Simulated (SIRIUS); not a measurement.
The system is TePt.

```
Pt Te
1.0
     3.55919    0.00000    0.00000
     0.00000    3.55919    0.00000
     0.00000    0.00000    3.55919
Pt Te
1 1
Direct
  0.00000 0.00000 0.00000
  0.50000 0.50000 0.50000
```

Measurements of this composition are mostly on another form, of space group No. 166.

Base run:

| Item | Value |
| --- | --- |
| Program | SIRIUS 7.10.0 |
| Functional | PBEsol |
| Potentials or basis | PseudoDojo 0.4.1 PBE standard (scalar relativistic) |
| Cutoff | 1152 eV |
| Density cutoff | 4606 eV |
| k mesh | 7 × 7 × 7 |
| Occupations | fermi-dirac, width 0.05 eV |
| Spin | no spin polarisation |

Its results: band gap on the k mesh none (metal or under the smearing width); pressure -14.4 GPa.

The run is repeated on the same cell with these changes: functional from PBEsol to LDA; libxc names from ["XC_GGA_X_PBE_SOL", "XC_GGA_C_PBE_SOL"] to ["XC_LDA_X", "XC_LDA_C_PW"]. What comes out?

Band gap on the k mesh none (metal or under the smearing width); pressure -16.3 GPa.

Caveats: the potentials were made for another functional, which shifts forces and pressure.

Not every run made on this cell is shown here.

Wall-clock times with 2 atoms in the input: LDA single point, 54 s; PBEsol single point, 56 s. They ran on one thread of Arm Neoverse V2. This isn't a like-for-like benchmark. The hosts were shared with other jobs, which can slow a run.
